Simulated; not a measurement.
# Hg chain started as a zigzag: period, moment and channels by functional

How many channels does the Hg chain started as a zigzag carry, and how sure is the answer?

Main program and level: unnamed code; DFT PBE, plane waves, PAW; relaxation of a chain's period, in the first sound run; inputs show where later runs differ.

### 1. Set-up

The cell holds 2 atoms: 2 Hg. Cell: a = 9.000 Å, b = 7.500 Å, c = 4.429 Å, α = 90.0°, β = 90.0°, γ = 90.0°. Vacuum lies along a and b. The structure's axis is c.

### 2. The relaxed wire, level PBE, cutoff 420 eV

Band widths follow the bond lengths, so the chain is relaxed first. The atoms and the third cell vector are free; the box across stays fixed as vacuum. Moments are seeded so that a magnetic state can form if it lies lower. A Fermi-Dirac smearing is set since the result may be a metal. The pressure printed is a third of the stress's trace over the whole box, vacuum included; only the stress along the axis is relaxed.

File input.yaml:

```yaml
crystal:
  lattice:
    - [9.0, 0.0, 0.0]
    - [0.0, 7.5, 0.0]
    - [0.0, 0.0, 4.4288651258]
  atoms:
    - { symbol: Hg, position: [0.434586962, 0.5, 0.0], spin: 0.5 }
    - { symbol: Hg, position: [0.565413038, 0.5, 0.5], spin: 0.5 }
magnetization:
  spin_polarized: true
kpoints:
  mp_grid: { grid: [1, 1, 19] }
scf:
  occupations: { method: fermi_dirac, width: 0.05 }
hamiltonian:
  xc: pbe
relax:
  cell: { fix: [a, b, alpha, beta, gamma] }
  max_steps: 60
```

Started as:

```bash
dft run input.yaml --threads 4 --pin off --max-ram 8192MiB --backend cpu --events-out ev --progress --plain --runs-dir out
```

Numbers of over 12 decimals in the logs are rounded to 6 here.

Output:

```text
Engine: dft, aarch64-unknown-linux-gnu
Pseudopotentials: kind: paw
Pseudopotential: Hg, paw, valence charge 20, recommended cutoff 420 eV (normal), Hg.paw
Functional definition: PBE
  parameter kappa = 0.804
  parameter beta = 0.066725
  exchange = pbe_x(kappa = kappa, mu = beta*pi^2/3)
  correlation = pbe_c(beta = beta)
Crystal: 2 atoms, lattice volume = 298.948 Å³
Basis set: ecut = 420 eV, 5869 PW (Γ), exchange–correlation on 128×108×60 points (8 copies of the dense FFT grid, shifted against one another)
Bands: 25, of which v1, the nominal top of the filled ones, is band 20 counted from 1 (19 counted from 0)
Symmetry: 8 space group operations
Space group: Pmma (ITA 51), of the structure as read, at distance tolerance 6.7e-5 Å
Magnetic group: BNS 51.289 (UNI 387), of the structure as read, at distance tolerance 6.7e-5 Å
k-points: 10 of 19
Non-local potential: Hg, projectors of the file, l = 0: 3, l = 1: 2, l = 2: 2, l = 3: 1
PAW form: soft (Blöchl's): semilocal exchange-correlation on the pseudo side does not see the compensation charge
PAW one-centre angular grid: Hg, 590 points (default); XC on 64 Gauss nodes
Initial density: superposition of atomic densities (neutral atoms: chi_scale 0, normalization atom)
Starting moments: Σ|m| = 1 μB on 2 of 2 sites
Initial wavefunctions: pseudopotential atomic-orbital guess
Functional: x = pbe(κ = 0.804, μ = 0.219515), c = pbe(β = 0.066725)
iter 1 solved again at ethr=4.87e-4 eV; its pass at ethr=3.10e-3 eV (dr2=1.95e-1 eV) is discarded
SCF iter   1: F=—  HF=-27625.337591 eV  |F-HF|=—  |Δ(HF+E_count)|=         —  Δρ=1.31e-2 (↑1.31e-2 ↓8.13e-3)  dr2=1.89e-1  dr2_m=2.95e-1  M=0.000 μB ∫|m|=0.062 μB  β_m=0.30  ethr=4.87e-4  ⟨swp⟩=1.0  Hψ=3074  notcnv=0
preconditioner: auto → Resta (q_TF=auto, 1.951 Å⁻¹)  ε∞=2.3  [insulator: Δε(μ)=1.435 eV  Ē_g=9.205 eV  σ=0.050 eV  W_gap=1.00  n_scr=38 (ndim 8)  ℏωp=10.5 eV  f_vac=0.736  D(μ)=0.00/eV (n_scr^D=0)  ε∞_Penn≈2.3  vacuum switching on, ρ_ref=6.1e-3 e/Å³]
spin=Collinear: Resta preconditioning applied to the charge; magnetization (m = ρ↑ − ρ↓) channel mixes plain (no charge-response kernel on spin).
SCF iter   2: F=—  HF=-27625.332595 eV  |F-HF|=—  |Δ(HF+E_count)|=   5.00e-3  Δρ=8.56e-3 (↑8.56e-3 ↓6.55e-3)  dr2=5.68e-2  dr2_m=1.50e-1  M=0.000 μB ∫|m|=0.043 μB  β_m=0.30  ethr=4.72e-4  ⟨swp⟩=2.5  Hψ=711  notcnv=0
SCF iter   3: F=—  HF=-27625.335108 eV  |F-HF|=—  |Δ(HF+E_count)|=   2.51e-3  Δρ=5.54e-3 (↑5.06e-3 ↓5.54e-3)  dr2=6.30e-3  dr2_m=7.55e-2  M=0.000 μB ∫|m|=0.033 μB  β_m=0.30  ethr=1.42e-4  ⟨swp⟩=2.5  Hψ=907  notcnv=0
SCF iter   4: F=—  HF=-27625.342328 eV  |F-HF|=—  |Δ(HF+E_count)|=   7.22e-3  Δρ=3.75e-3 (↑3.75e-3 ↓3.72e-3)  dr2=1.27e-4  dr2_m=3.82e-2  M=0.000 μB ∫|m|=0.024 μB  β_m=0.30  ethr=1.57e-5  ⟨swp⟩=2.0  Hψ=987  notcnv=0  defer=4
SCF iter   5: F=—  HF=-27625.346624 eV  |F-HF|=—  |Δ(HF+E_count)|=   4.30e-3  Δρ=2.67e-3 (↑2.67e-3 ↓2.66e-3)  dr2=6.35e-5  dr2_m=1.94e-2  M=0.000 μB ∫|m|=0.018 μB  β_m=0.30  ethr=3.17e-7  ⟨swp⟩=2.0  Hψ=736  notcnv=0  defer=4
SCF iter   6: F=—  HF=-27625.348780 eV  |F-HF|=—  |Δ(HF+E_count)|=   2.16e-3  Δρ=1.90e-3 (↑1.90e-3 ↓1.89e-3)  dr2=1.47e-6  dr2_m=9.84e-3  M=0.000 μB ∫|m|=0.013 μB  β_m=0.30  ethr=1.59e-7  ⟨swp⟩=2.8  Hψ=1000  notcnv=0  defer=4
SCF iter   7: F=—  HF=-27625.349862 eV  |F-HF|=—  |Δ(HF+E_count)|=   1.08e-3  Δρ=1.35e-3 (↑1.35e-3 ↓1.35e-3)  dr2=3.75e-7  dr2_m=5.00e-3  M=0.000 μB ∫|m|=0.010 μB  β_m=0.30  ethr=3.67e-9  ⟨swp⟩=3.0  Hψ=1117  notcnv=0  defer=4
Mixer restart at iter 7: flushing history
spin-set hold released at iteration 7 (site moments contracting): the magnetisation degrees of freedom join the quasi-Newton model from the next iteration; the mixer history was flushed
SCF iter   8: F=—  HF=-27625.350407 eV  |F-HF|=—  |Δ(HF+E_count)|=   5.46e-4  Δρ=9.64e-4 (↑9.64e-4 ↓9.64e-4)  dr2=1.83e-7  dr2_m=2.55e-3  M=0.000 μB ∫|m|=0.007 μB  β_m=0.65  ethr=9.37e-10  ⟨swp⟩=3.0  Hψ=1136  notcnv=0  defer=4
SCF iter   9: F=—  HF=-27625.350968 eV  |F-HF|=—  |Δ(HF+E_count)|=   5.60e-4  Δρ=9.99e-6 (↑9.14e-6 ↓9.99e-6)  dr2=9.46e-9  dr2_m=2.49e-7  M=-0.000 μB ∫|m|=0.000 μB  β_m=0.82  ethr=4.58e-10  ⟨swp⟩=4.2  Hψ=1352  notcnv=0  defer=4
SCF iter  10: F=—  HF=-27625.350972 eV  |F-HF|=—  |Δ(HF+E_count)|=   4.25e-6  Δρ=3.17e-6 (↑3.17e-6 ↓2.53e-6)  dr2=2.85e-9  dr2_m=2.19e-8  M=-0.000 μB ∫|m|=0.000 μB  β_m=0.91  ethr=2.36e-11  ⟨swp⟩=4.5  Hψ=1613  notcnv=0
SCF iter  11: F=—  HF=-27625.350972 eV  |F-HF|=—  |Δ(HF+E_count)|=   4.38e-8  Δρ=7.20e-7 (↑5.46e-7 ↓7.20e-7)  dr2=4.86e-9  dr2_m=4.43e-11  M=-0.000 μB ∫|m|=0.000 μB  β_m=0.73  ethr=7.14e-12  ⟨swp⟩=3.5  Hψ=1424  notcnv=0
SCF iter  12: F=-27625.350972 eV  HF=-27625.350972 eV  |F-HF|=2.55e-11  |Δ(HF+E_count)|=   1.56e-9  Δρ=5.27e-8 (↑5.07e-8 ↓5.27e-8)  dr2=6.36e-12  dr2_m=6.48e-12  M=0.000 μB ∫|m|=0.000 μB  ethr=7.14e-12  ⟨swp⟩=3.0  Hψ=1219  notcnv=0
WARN: the starting moments were not kept: the SCF closed with an absolute magnetisation of 2.4e-6 μB, where they sum to 1 μB in size (2 sites). That is at most 0.1 of that sum. Measured as dr2_m measures the in/out step, that magnetisation stands 3.3e-13 eV from none, at or under the dr2_threshold of 1.0e-7 eV: it is no larger than a step whose dr2_m would equal this threshold. The system may hold no moment; this SCF [...]
SCF 1 converged in 12 iterations: F = -27625.350972 eV  dr2 = 6.36e-12
  greatest PAW one-centre occupation: 1.000 electrons in one spin orbital (limit 2), on the Hg atom at site 1 (counted from 0), in its partial waves of l = 0
relax step   1: F+E_penalty+E_count = -27625.35097182 eV  Δ(F+E_penalty+E_count) = +0.000e0 eV  max|allowed force component| = 2.700e0 eV/Å  Δτ_max = 0.0000 Å  P = +2.704 GPa  Ω = 298.948 Å³  fix = [a, b, alpha, beta, gamma]  reactions: a +1.783, b -0.099 GPa  (12 SCF iters, dr2 threshold 1.00e-7 eV, accepted)
Crystal: 2 atoms, lattice volume = 305.789 Å³
Basis set: ecut = 420 eV, 5981 PW (Γ), exchange–correlation on 128×108×60 points (8 copies of the dense FFT grid, shifted against one another)
Initial density: handed on by an earlier stage of this run
Starting moments: Σ|m| = 1 μB on 2 of 2 sites; this step starts from the density that it was given
Initial wavefunctions: those handed on with the density
iter 1 solved again at ethr=1.08e-4 eV; its pass at ethr=3.10e-3 eV (dr2=4.34e-2 eV) is discarded
SCF iter   1: F=—  HF=-27626.223364 eV  |F-HF|=—  |Δ(HF+E_count)|=         —  Δρ=3.89e-3 (↑3.89e-3 ↓3.35e-3)  dr2=4.43e-2  dr2_m=2.98e-2  M=0.000 μB ∫|m|=0.054 μB  β_m=0.30  ethr=1.08e-4  ⟨swp⟩=2.0  Hψ=2862  notcnv=0
[...]
relax step   9: F+E_penalty+E_count = -27626.64849460 eV  Δ(F+E_penalty+E_count) = -2.780e-3 eV  max|allowed force component| = 2.944e-2 eV/Å  Δτ_max = 0.0960 Å  P = -0.028 GPa  Ω = 273.710 Å³  energy of the carried Pulay correction = +1.497e-3 eV  fix = [a, b, alpha, beta, gamma]  reactions: a +0.129, b -0.125 GPa  (7 SCF iters, dr2 threshold 1.48e-8 eV, accepted)
relax step  10: F+E_penalty+E_count = -27626.65202257 eV  Δ(F+E_penalty+E_count) = -3.528e-3 eV  max|allowed force component| = 3.606e-2 eV/Å  Δτ_max = 0.0817 Å  P = -0.023 GPa  Ω = 259.303 Å³  energy of the carried Pulay correction = +2.412e-3 eV  fix = [a, b, alpha, beta, gamma]  reactions: a +0.148, b -0.130 GPa  (8 SCF iters, dr2 threshold 5.42e-8 eV, accepted)
relax step  11: F+E_penalty+E_count = -27626.65540799 eV  Δ(F+E_penalty+E_count) = -3.385e-3 eV  max|allowed force component| = 3.716e-2 eV/Å  Δτ_max = 0.0461 Å  P = +0.003 GPa  Ω = 245.047 Å³  energy of the carried Pulay correction = +3.365e-3 eV  fix = [a, b, alpha, beta, gamma]  reactions: a +0.179, b -0.135 GPa  (8 SCF iters, dr2 threshold 8.13e-8 eV, accepted)
relax step  12: F+E_penalty+E_count = -27626.66065325 eV  Δ(F+E_penalty+E_count) = -5.245e-3 eV  max|allowed force component| = 2.187e-2 eV/Å  Δτ_max = 0.0882 Å  P = +0.016 GPa  Ω = 245.766 Å³  energy of the carried Pulay correction = +3.316e-3 eV  fix = [a, b, alpha, beta, gamma]  reactions: a +0.208, b -0.133 GPa  (8 SCF iters, dr2 threshold 8.63e-8 eV, accepted)
relax step  13: F+E_penalty+E_count = -27626.66200651 eV  Δ(F+E_penalty+E_count) = -1.353e-3 eV  max|allowed force component| = 7.684e-3 eV/Å  Δτ_max = 0.0406 Å  P = +0.032 GPa  Ω = 245.102 Å³  energy of the carried Pulay correction = +3.362e-3 eV  fix = [a, b, alpha, beta, gamma]  reactions: a +0.236, b -0.132 GPa  (8 SCF iters, dr2 threshold 2.99e-8 eV, accepted)
relax step  14: F+E_penalty+E_count = -27626.66215260 eV  Δ(F+E_penalty+E_count) = -1.461e-4 eV  max|allowed force component| = 2.513e-3 eV/Å  Δτ_max = 0.0223 Å  P = +0.042 GPa  Ω = 244.839 Å³  energy of the carried Pulay correction = +3.380e-3 eV  fix = [a, b, alpha, beta, gamma]  reactions: a +0.255, b -0.132 GPa  (8 SCF iters, accepted)
Basis set: ecut = 420 eV, 4783 PW (Γ), exchange–correlation on 128×108×50 points (8 copies of the dense FFT grid, shifted against one another)
Initial wavefunctions: pseudopotential atomic-orbital guess (no wavefunctions were taken with the density)
iter 1 solved again at ethr=4.19e-8 eV; its pass at ethr=3.10e-3 eV (dr2=1.68e-5 eV) is discarded
SCF iter   1: F=—  HF=-27626.660227 eV  |F-HF|=—  |Δ(HF+E_count)|=         —  Δρ=8.79e-5 (↑8.79e-5 ↓8.79e-5)  dr2=1.02e-5  dr2_m=4.98e-14  M=0.000 μB ∫|m|=0.000 μB  β_m=0.30  ethr=4.19e-8  ⟨swp⟩=4.0  Hψ=3540  notcnv=0
preconditioner: auto → Resta (q_TF=auto, 2.017 Å⁻¹)  ε∞=2.8  [insulator: Δε(μ)=2.997 eV  Ē_g=8.751 eV  σ=0.050 eV  W_gap=1.00  n_scr=30 (ndim 8)  ℏωp=11.6 eV  f_vac=0.651  D(μ)=0.00/eV (n_scr^D=0)  ε∞_Penn≈2.8  vacuum switching on, ρ_ref=5.6e-3 e/Å³]
spin=Collinear: Resta preconditioning applied to the charge; magnetization (m = ρ↑ − ρ↓) channel mixes plain (no charge-response kernel on spin).
SCF iter   2: F=—  HF=-27626.660237 eV  |F-HF|=—  |Δ(HF+E_count)|=   1.03e-5  Δρ=6.08e-5 (↑6.08e-5 ↓6.08e-5)  dr2=4.44e-6  dr2_m=3.89e-14  M=0.000 μB ∫|m|=0.000 μB  β_m=0.57  ethr=2.54e-8  ⟨swp⟩=1.0  Hψ=500  notcnv=0
SCF iter   3: F=—  HF=-27626.660230 eV  |F-HF|=—  |Δ(HF+E_count)|=   6.68e-6  Δρ=8.63e-6 (↑8.63e-6 ↓8.63e-6)  dr2=8.42e-8  dr2_m=3.77e-14  M=0.000 μB ∫|m|=0.000 μB  β_m=0.63  ethr=1.11e-8  ⟨swp⟩=2.0  Hψ=740  notcnv=0
SCF iter   4: F=—  HF=-27626.660112 eV  |F-HF|=—  |Δ(HF+E_count)|=   1.18e-4  Δρ=8.23e-7 (↑8.23e-7 ↓8.23e-7)  dr2=2.69e-9  dr2_m=5.52e-15  M=0.000 μB ∫|m|=0.000 μB  β_m=0.81  ethr=2.10e-10  ⟨swp⟩=2.0  Hψ=740  notcnv=0
SCF iter   5: F=—  HF=-27626.660112 eV  |F-HF|=—  |Δ(HF+E_count)|=   2.38e-9  Δρ=1.46e-7 (↑1.46e-7 ↓1.46e-7)  dr2=2.08e-10  dr2_m=5.76e-15  M=0.000 μB ∫|m|=0.000 μB  β_m=0.75  ethr=6.73e-12  ⟨swp⟩=2.1  Hψ=760  notcnv=0
SCF iter   6: F=-27626.660112 eV  HF=-27626.660112 eV  |F-HF|=7.28e-12  |Δ(HF+E_count)|=   2.66e-9  Δρ=3.45e-8 (↑3.45e-8 ↓3.45e-8)  dr2=1.88e-11  dr2_m=6.64e-16  M=0.000 μB ∫|m|=0.000 μB  ethr=1.00e-12  ⟨swp⟩=6.2  Hψ=2159  notcnv=0
the starting moments were not kept: the SCF closed with an absolute magnetisation of 5.1e-9 μB, where they sum to 1 μB in size (2 sites). That is at most 0.1 of that sum. Measured as dr2_m measures the in/out step, that magnetisation stands 1.6e-18 eV from none, at or under the dr2_threshold of 2.0e-11 eV: it is no larger than a step whose dr2_m would equal this threshold.
SCF 15 converged in 6 iterations: F = -27626.660112 eV  dr2 = 1.88e-11
relax step  15: F+E_penalty+E_count = -27626.66011213 eV  Δ(F+E_penalty+E_count) = +2.040e-3 eV  max|allowed force component| = 2.575e-3 eV/Å  Δτ_max = 0.0000 Å  P = +0.038 GPa  Ω = 244.839 Å³  fix = [a, b, alpha, beta, gamma]  reactions: a +0.253, b -0.134 GPa  stress off target by 6.07e-3 GPa on what of the cell is left free  SCF on the basis re-selected at this cell (its energy is not comparable with the rows above)  (6 SCF iters)
basis re-selected at this cell: Δ(F+E_penalty+E_count) = +2.040e-3 eV, ΔP = -0.004 GPa vs the last step (what re-selecting the basis moved, of the pressure what is left beyond the Pulay correction that the steps carried, after the strain that the cell walked since its last selection, with what the two solves' SCF thresholds leave and, on support functions, any second-order correction that the steps lacked; it is no measure of the basis error at this ecutwfc). The dense FFT grid was sized anew with the basis: this SCF ran on 64×54×25 points, the steps before it on 64×54×30, so part of this shift can come from that change (see relax.cell in the input reference). [rest of the remark cut]
SCF converged after 6 iterations
Magnetization: 0.0000 μB (20.0000 up, 20.0000 down)
Absolute magnetization: 0.0000 μB (∫|ρ↑−ρ↓|, with the PAW one-centre terms)
Spin contamination: 0.0000 ħ² per cell (⟨S²⟩ above its minimum at these occupations)
Per-site moments (μB) at R_I (Å): [(-4.0946037630443374e-12, 1.459574), (-4.094610103188236e-12, 1.459574)]
Free energy (F): -27626.660112 eV
Harris-Foulkes:  -27626.660112 eV  (|F-HF|=7.28e-12)
Internal energy: -27626.660112 eV  (E = F + TS)
E sigma→0 (E₀):  -27626.660112 eV
Fermi energy:    -0.477122 eV
--- Per-component energies (eV) ---
  E_band       = -1353.006874
  E_kinetic    = 1211.016501
  E_local      = -11371.991836  (includes V_loc(G=0)·N_el)
  E_nonlocal   = 146.148210
  E_hartree    = 5038.372985
  E_xc         = -439.728058
  E_vxc        = -522.429495  (∫ρ·V_xc dr)
  E_paw        = -19893.023721  (= ΣΔE_a)
  E_vpaw       = -892.498339  (= ΣTr[D̂ρ^β])
  E_aug_tail   = 0.001853  (compensation charges beyond the density's cutoff)
  E_ewald      = -2317.456046
  E_smearing   = -0.000000  (= −TS)
  E_closure    = -0.000000  (closes the sum)
  Σ components = -27626.660112   (vs F -27626.660112, Δ=0.00e0)
--- Forces (eV/Å), atoms counted from 1 ---
  atom   1  Hg    -0.00257534     0.00000000     0.00000000
  atom   2  Hg     0.00257534     0.00000000     0.00000000
  max |Σ_I F_I| component: 0.00e0 eV/Å
--- Stress (GPa, compression-positive) ---
        0.253031       0.000000       0.000000
        0.000000      -0.133835       0.000000
        0.000000       0.000000      -0.006068
  P = ⅓ Tr σ = 0.0377 GPa (0.377 kbar)
--- Relaxed structure (14 steps of the walk, 14 accepted, 1 SCFs on fresh bases) ---
  F+E_penalty+E_count = -27626.66011213 eV   max|allowed force component| = 2.575e-3 eV/Å   (the final SCF, on the basis selected at the relaxed cell)
  cell:  # Å, volume = 244.8391 Å³
    - [9.0, 0.0, 0.0]
    - [0.0, 7.5, 0.0]
    - [0.0, 0.0, 3.627246]
  atoms:
    - { symbol: Hg, position: [0.331210, 0.5, 0.0] }
    - { symbol: Hg, position: [0.668790, 0.5, 0.5] }
```

It took 30 s on 4 threads of Arm Neoverse V2, shared host; peak memory 0.58 GiB; 1.9 min of CPU time.

Relaxation path:

```
step  energy less that of the first step (eV)  largest force component (eV/Å)  pressure (GPa)  volume (Å³)
   1                                   0.0000                          2.7004            2.70       298.95
   2                                  -0.8763                          1.1517            1.00       305.79
   3                                  -1.1594                          0.4972            0.40       302.45
   4                                  -1.2684                          0.1476            0.11       297.53
   5                                  -1.2931                          0.0037           -0.01       292.84
   6                                  -1.2934                          0.0004           -0.01       292.19
   7                                  -1.2940                          0.0092           -0.02       289.82
   8                                  -1.2947                          0.0154           -0.02       286.62
   9                                  -1.2975                          0.0294           -0.03       273.71
  10                                  -1.3011                          0.0361           -0.02       259.30
  11                                  -1.3044                          0.0372            0.00       245.05
  12                                  -1.3097                          0.0219            0.02       245.77
  13                                  -1.3110                          0.0077            0.03       245.10
  14                                  -1.3112                          0.0025            0.04       244.84
 15*                                  -1.3091                          0.0026            0.04       244.84
```

Relaxation steps marked * repeat the geometry before them on a plane-wave basis chosen anew for their cell, so energy and pressure can jump there.

Forces are held to the 8 operations that the run works with; a distortion that breaks them can't arise in this run.

```
cell as run  before  after   change
      c (Å)   4.429  3.627  -18.1 %
```

The atoms that moved most (Å, along periodic axes as changes of fractional coordinates times the final cell, across vacuum about the mean position):

```
atom      dx     dy     dz  length
 Hg1  -0.930  0.000  0.000   0.930
 Hg2   0.930  0.000  0.000   0.930
```

The relaxed structure:

```xyz
2
Lattice="9.0000 0.0000 0.0000 0.0000 7.5000 0.0000 0.0000 0.0000 3.6272" Properties=species:S:1:pos:R:3
Hg    2.9809    3.7500    0.0000
Hg    6.0191    3.7500    1.8136
```

Numbers from this step:

| Property | Result |
| --- | --- |
| cell length along the wire | 3.627 Å |

The cell's length comes to 3.627 Å with no moment. That is -18 % against the start, more than a small adjustment.

(Continued in part 2 of 4.)

[Logs are printed without paths, hosts, clocks, repeated set-up lines and the standing remarks that a program may print on its own settings, such as how far it seeks lower states.]

[Hosts, paths, dates, database ids (printed as entryN), source tags and the programs' standing remarks are cut or masked in the printed files.]
